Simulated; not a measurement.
This guess for BeZnTeO is about to be relaxed.

```
Be Zn Te O
1.0
     3.88308    0.00000    0.00000
     0.00000    3.89511    0.00000
     0.00000    0.00000    7.75550
Be Zn Te O
2 2 2 2
Direct
  0.50000 0.00000 0.50070
  0.00000 0.50000 0.49930
  0.50000 0.50000 0.13183
  0.00000 0.00000 0.86817
  0.50000 0.50000 0.66820
  0.00000 0.00000 0.33180
  0.50000 0.00000 0.99100
  0.00000 0.50000 0.00900
```

Level of theory: DFT PBE, scalar-relativistic, plane waves, PAW. Cutoff 420 eV, Gaussian smearing, Γ-centred meshes. Cell and atoms relax first on a coarse mesh and then on a converged one. In between, the cell is made exact in the group found at 0.06 Å. The steps can't lower the symmetry of their start. No spin polarisation.

A guess keeps its type if space group and coordination stay and the shape of the cell changes little (axis ratios within about 15 %, angles within 6°); the volume may change.

Question: Does this structure survive the relaxation?

Answer: It doesn't keep its type. The symmetry stays Pmmn (No. 59). The volume per atom grows by 41.0 %, from 14.7 to 20.7 Å³. The shortest distance goes from 2.16 Å (Zn–O) to 1.99 Å (Zn–O). Counting neighbours within 15 % of an atom's shortest distance, the start has Be 4, O 4, Te 4, Zn 4 and the end Be 8, O 4, Te 4, Zn 4. In detail, at the end Be is surrounded by 4 Te at 2.48–2.49 Å and 4 Be at 2.77 Å; Zn has 4 O at 1.99–2.06 Å; Te has 4 Be at 2.48–2.49 Å; around O lie 4 Zn at 1.99–2.06 Å.

```cif
data_structure
_symmetry_space_group_name_H-M 'Pmmn:1'
_symmetry_Int_Tables_number 59
_cell_length_a 3.8918
_cell_length_b 3.9293
_cell_length_c 10.8121
_cell_angle_alpha 90.000
_cell_angle_beta 90.000
_cell_angle_gamma 90.000
_cell_volume 165.34
loop_
_atom_site_label
_atom_site_type_symbol
_atom_site_symmetry_multiplicity
_atom_site_Wyckoff_symbol
_atom_site_fract_x
_atom_site_fract_y
_atom_site_fract_z
_atom_site_occupancy
Be1 Be 2 b 0.50000 0.00000 0.50061 1
Zn1 Zn 2 a 0.50000 0.50000 0.98127 1
Te1 Te 2 a 0.50000 0.50000 0.64144 1
O1 O 2 b 0.50000 0.00000 0.95492 1
```

The zero of energy is the elements' standard structures at the same level (O₂ as a molecule); no fitted shifts are applied.

Question: At what energy does it end?

Answer: −0.676 eV/atom.

The last run used an 8×8×4 mesh (in the run's order of axes) for its 8-atom cell and Gaussian smearing of 0.02 eV. Weakly bound directions are ill-defined at this level, which has no dispersion term. These runs have no spin–orbit coupling, which can matter for Te. The reference form of Te is held partly by dispersion forces, which this level lacks. A structure relaxed within its symmetry needn't be a true minimum. Another cell of BeZnTeO relaxed alike, in P3m1, lies 230 meV/atom lower, so this cell isn't the stable form at this level.

Wall time of the runs, where recorded: PBE single point (8 atoms), 8.7 s; PBE cell relaxation (3 runs, 4 to 8 atoms), 4.5 to 8.4 min each. They ran on one thread of Intel Xeon at 2.7 GHz. Launch command: `dft run input.yaml --threads 1 --pin off --max-ram 2560MiB --backend cpu --events-out ev --progress --plain --runs-dir out`. The times give a sense of scale, and aren't a controlled comparison. The hosts were shared, and the program was a development build.
